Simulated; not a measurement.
A relaxed cell of Hf3ZrTe8 is given with its symmetry left out. The cell was found from a structure generator's guess, not taken from experiment.

Computed with DFT PBE, scalar-relativistic, plane waves, PAW. Cutoff 420 eV, Γ-centred mesh, Gaussian smearing, no spin polarisation.

```
CELL_PARAMETERS angstrom
7.15902 -3.97689 0.00000
7.15902 3.97689 0.00000
-0.00402 0.00000 6.89034
ATOMIC_POSITIONS crystal
Zr 0.50000 0.50000 0.00000
Hf 0.00000 0.00000 0.00000
Hf 0.74953 0.25047 0.50000
Hf 0.25047 0.74953 0.50000
Te 0.12364 0.12364 0.33319
Te 0.62441 0.62441 0.33552
Te 0.87586 0.37276 0.83225
Te 0.37276 0.87586 0.83225
Te 0.12414 0.62724 0.16775
Te 0.62724 0.12414 0.16775
Te 0.87636 0.87636 0.66682
Te 0.37559 0.37559 0.66448
```

Formation energies are uncorrected and refer to the elements' standard structures at the same level.

Q: Find its symmetry and describe it.

A: C2/m (No. 12), with Zr and Hf ordered on cadmium iodide sites. Conventional cell: a = 14.318 Å, b = 7.954 Å, c = 6.890 Å, β = 90.0°. Around Zr lie 6 Te at 2.92 Å; Hf on a site of symmetry 2/m is surrounded by 6 Te at 2.90 Å; Hf on a site of symmetry 2 is surrounded by 6 Te at 2.90 Å; Te on a site of symmetry m has 3 Hf at 2.90 Å; 2 more sites not described.

Q: How far does it lie from the elements in energy?

A: −0.84 eV/atom. Whether it is stable depends on the other phases of the system, which aren't compared here.

Q: Is it a metal?

A: Yes, bands cross the Fermi level on the 6×6×6 mesh.

The last run used a 6×6×6 mesh for its 12-atom cell and Gaussian smearing of 0.10 eV. No dispersion correction is applied, so the spacing and binding between layers, chains or molecules are poorly described. Spin–orbit coupling, which can matter for Hf and Te, is left out. The reference form of Te is held partly by dispersion forces, which this level lacks. Symmetry constrained the relaxation, so the result can be a saddle point.

Wall times with 12 atoms in the input, where recorded: PBE single point (2 runs), 20 to 84 s each; PBE cell relaxation, 2.1 min. They ran on 4 threads of Intel Xeon Platinum 8375C (Ice Lake). Launch command: `dft run input.yaml --threads 4 --pin off --max-ram 8192MiB --backend cpu --events-out ev --progress --plain --runs-dir out`. This isn't a like-for-like benchmark. The hosts were shared with other jobs. The program was a development build.
